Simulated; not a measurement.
Input

```yaml
crystal:
  lattice:
    - [2.4271453599, 0.0, 0.0]
    - [-1.2135726799, 2.1019695403, 0.0]
    - [0.0, 0.0, 3.912646842]
  atoms:
    - { symbol: Co, position: [0.3333333333, 0.6666666667, 0.25] }
    - { symbol: Co, position: [0.6666666667, 0.3333333333, 0.75] }
hamiltonian:
  xc: r2scan
  pseudopotentials:
    kind: paw
    paw:
      Co: "pseudopotentials/Co.paw"
basis:
  ecutwfc: 350
  fft_grid_basis: typed
kpoints:
  mp_grid: { grid: [15, 15, 8], shift: [0, 0, 0] }
magnetization:
  spin_polarized: false
scf:
  occupations: { method: fermi_dirac, width: 0.1 }
  lower_state_search: "off"
output:
  stress: true
```

Output

```
Warning: basis.ecutwfc = 350 eV is below the records' recommended 500 eV, and the density's cutoff is lower with it unless basis.ecutrho_ratio is high enough to keep the records' density cutoff: compare with a run at a higher cutoff
Engine: dft, x86_64-unknown-linux-gnu
Pseudopotentials: kind: paw
Pseudopotential: Co, paw, valence charge 17, recommended cutoff 500 eV (meta_gga) 
Functional definition: r2SCAN
  parameter k0 = 0.174
  parameter k1 = 0.065
  parameter a1 = 4.9479
  exchange = r2scan_x(k0 = k0, k1 = k1, a1 = a1)
  correlation = r2scan_c
Crystal: 2 atoms, lattice volume = 19.961 Å³
Basis set: ecut = 350 eV, 311 PW (Γ), exchange–correlation on 60×60×96 points (64 copies of the dense FFT grid, shifted against one another)
Bands: 21, of which v1, the nominal top of the filled ones, is band 17 counted from 1 (16 counted from 0)
Symmetry: 24 space group operations
Space group: P63/mmc (ITA 194), of the structure as read, at distance tolerance 2.7e-5 Å
k-points: 135 of 1800
Non-local potential: Co, projectors of the file, l = 0: 3, l = 1: 2, l = 2: 3, l = 3: 1
PAW form: soft (Blöchl's): semilocal exchange-correlation on the pseudo side does not see the compensation charge
PAW frozen core: Co, regenerated for the run's functional (the file was generated under x = pbe(κ = 0.804, μ = 0.2195149727645171), c = pbe(β = 0.06672455060314922))
PAW one-centre angular grid: Co, 590 points (default); XC on 160 Gauss nodes
Initial density: superposition of atomic densities (neutral atoms: chi_scale 0, normalization atom), corrected by the library's trained network
Initial wavefunctions: pseudopotential atomic-orbital guess
Functional: x = r2scan, c = r2scan; τ floored in thin density (d = 2e-4 eV/Å³)
SCF iter   1: F=-10262.045394 eV  HF=-10261.948591 eV  |F-HF|=9.68e-2  |Δ(HF+E_count)|=         —  Δρ=7.90e-3  dr2=3.50e-3  dr2_τ=5.96e-2  ethr=1.77e-3  ⟨swp⟩=4.7  Hψ=10932  notcnv=0
SCF iter   2: F=-10262.039650 eV  HF=-10262.052053 eV  |F-HF|=1.24e-2  |Δ(HF+E_count)|=   1.03e-1  Δρ=1.69e-2  dr2=2.87e-2  dr2_τ=4.62e-4  ethr=1.03e-5  ⟨swp⟩=2.0  Hψ=7290  notcnv=0
SCF iter   3: F=-10262.044999 eV  HF=-10262.051136 eV  |F-HF|=6.14e-3  |Δ(HF+E_count)|=   9.17e-4  Δρ=6.19e-3  dr2=3.86e-3  dr2_τ=2.19e-4  ethr=1.03e-5  ⟨swp⟩=2.1  Hψ=6218  notcnv=0
SCF iter   4: F=-10262.049606 eV  HF=-10262.050543 eV  |F-HF|=9.37e-4  |Δ(HF+E_count)|=   5.93e-4  Δρ=3.78e-3  dr2=1.45e-3  dr2_τ=1.04e-5  ethr=1.03e-5  ⟨swp⟩=2.0  Hψ=4619  notcnv=0
SCF iter   5: F=-10262.050342 eV  HF=-10262.050345 eV  |F-HF|=2.89e-6  |Δ(HF+E_count)|=   1.98e-4  Δρ=5.40e-4  dr2=2.64e-5  dr2_τ=1.18e-6  ethr=4.26e-6  ⟨swp⟩=2.0  Hψ=4497  notcnv=0
SCF iter   6: F=-10262.050365 eV  HF=-10262.050370 eV  |F-HF|=4.68e-6  |Δ(HF+E_count)|=   2.45e-5  Δρ=2.55e-4  dr2=6.53e-6  dr2_τ=2.86e-7  ethr=7.76e-8  ⟨swp⟩=2.2  Hψ=4151  notcnv=0
SCF iter   7: F=-10262.050368 eV  HF=-10262.050369 eV  |F-HF|=1.67e-8  |Δ(HF+E_count)|=   1.10e-6  Δρ=1.84e-5  dr2=2.20e-8  dr2_τ=1.19e-9  ethr=2.94e-10  ⟨swp⟩=3.8  Hψ=12504  notcnv=0
SCF 1 converged in 7 iterations: F = -10262.050368 eV  dr2 = 2.20e-8
SCF converged after 7 iterations
Free energy (F): -10262.050368 eV
Harris-Foulkes:  -10262.050369 eV  (|F-HF|=1.67e-8)
Internal energy: -10261.886534 eV  (E = F + TS)
E sigma→0 (E₀):  -10261.968451 eV
Entropy (-TS):   -0.163834 eV (-81.917 meV/atom)
Fermi energy:    20.393345 eV
--- Per-component energies (eV) ---
  E_band       = -475.410539
  E_kinetic    = 914.389423
  E_local      = -5433.316942  (includes V_loc(G=0)·N_el)
  E_nonlocal   = 915.704700
  E_hartree    = 2291.598869
  E_xc         = -316.762782
  E_vxc        = -462.043916  (∫ρ·V_xc dr)
  E_paw        = -3050.713095  (= ΣΔE_a)
  E_vpaw       = -1022.852578  (= ΣTr[D̂ρ^β])
  E_aug_tail   = 0.001191  (compensation charges beyond the density's cutoff)
  E_vtau       = 29.520710  (kinetic-family band-sum trace: ∫τ·v_τ [+ j·A + Jᵃ·Aᵃ] dr)
  E_ewald      = -5582.197485
  E_core_change = -0.590412  (= ΣΔE_core)
  E_smearing   = -0.163834  (= −TS)
  E_closure    = -0.000000  (closes the sum)
  Σ components = -10262.050368   (vs F -10262.050368, Δ=0.00e0)
--- Stress (GPa, compression-positive) ---
        0.036930       0.000000       0.000000
        0.000000       0.036930       0.000000
        0.000000       0.000000       0.129663
  P = ⅓ Tr σ = 0.0678 GPa (0.678 kbar)
```

Launched by

```sh
dft run input.yaml --threads 2 --pin off --max-ram 5120MiB --backend cpu --events-out ev --progress --plain --runs-dir out
```

On 2 threads of AMD EPYC 9R14 (Zen 4) (shared host) this took about 1.5 s of wall time and 2.6 s of CPU time, with 0.37 GiB at the peak.
